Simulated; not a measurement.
## Calculated 17O NMR of the central transition for Si₂N₂O at a changed volume

Cell: a refined structure from the COD, relaxed with PBE at fixed cell and then changed (volume scaled by 0.94, ions relaxed).

Space group Cmc2_1 (No. 36); a = 8.6879, b = 5.3809, c = 4.7500 Å.

```
site  Wyckoff  site symmetry       x       y       z
  Si       8b              1  0.1728  0.8412  0.7233
   N       8b              1  0.2030  0.8707  0.3691
   O       4a            m..  0.5000  0.2461  0.7992
```

One atom of each set is listed; the run and its k-mesh use a cell of 10 atoms with edges of 5.11, 5.11, 4.75 Å.

All values are calculated (DFT, PBE, plane waves and PAW, scalar-relativistic, 420 eV cutoff, Γ-centred 7×7×6 k-points, Fermi–Dirac smearing 0.02 eV), not measured.

17O has I = 5/2 and Q = -25.58 mb (Pyykkö 2018); at 14.1 T its Larmor frequency is ν₀ = 81.4 MHz. Only the quadrupole interaction is simulated: positions count from each site's isotropic chemical shift, and J coupling is left out, as are shift anisotropy and dipolar coupling, which fast spinning averages.

Q: Simulate the second-order pattern (fast magic-angle spinning, Gaussian broadening 0.2 kHz) of site O (2 Si at 1.63 Å, angle 135°).

A: The calculation gives C_Q = -4.77 MHz and η = 0.26, so ν_Q = 0.716 MHz and the centre of gravity lies at -21.1 ppm (-1.72 kHz).

(offset (kHz), height): (-4.414, 0), (-4.227, 5), (-4.040, 8), (-3.853, 9), (-3.665, 9), (-3.478, 10), (-3.291, 10), (-3.104, 14), (-2.917, 37), (-2.730, 55), (-2.543, 80), (-2.356, 94), (-2.169, 74), (-1.982, 66), (-1.795, 64), (-1.608, 65), (-1.421, 68), (-1.234, 77), (-1.047, 100), (-0.860, 100), (-0.673, 76), (-0.486, 61), (-0.299, 23), (-0.112, 1)

At O V_zz runs parallel to the line that joins its two neighbours (within 1°).

At this changed cell the PBE pressure is 11 GPa.

The run behind this (10 atoms in its input) took 34 s of wall time on 4 threads of Intel Xeon Platinum 8488C (Sapphire Rapids), with a peak memory of 0.59 GiB. Launch command: `dft run input.yaml --threads 4 --pin off --max-ram 8192MiB --backend cpu --events-out ev --progress --plain --runs-dir out`. The host was shared, and the program was a development build.
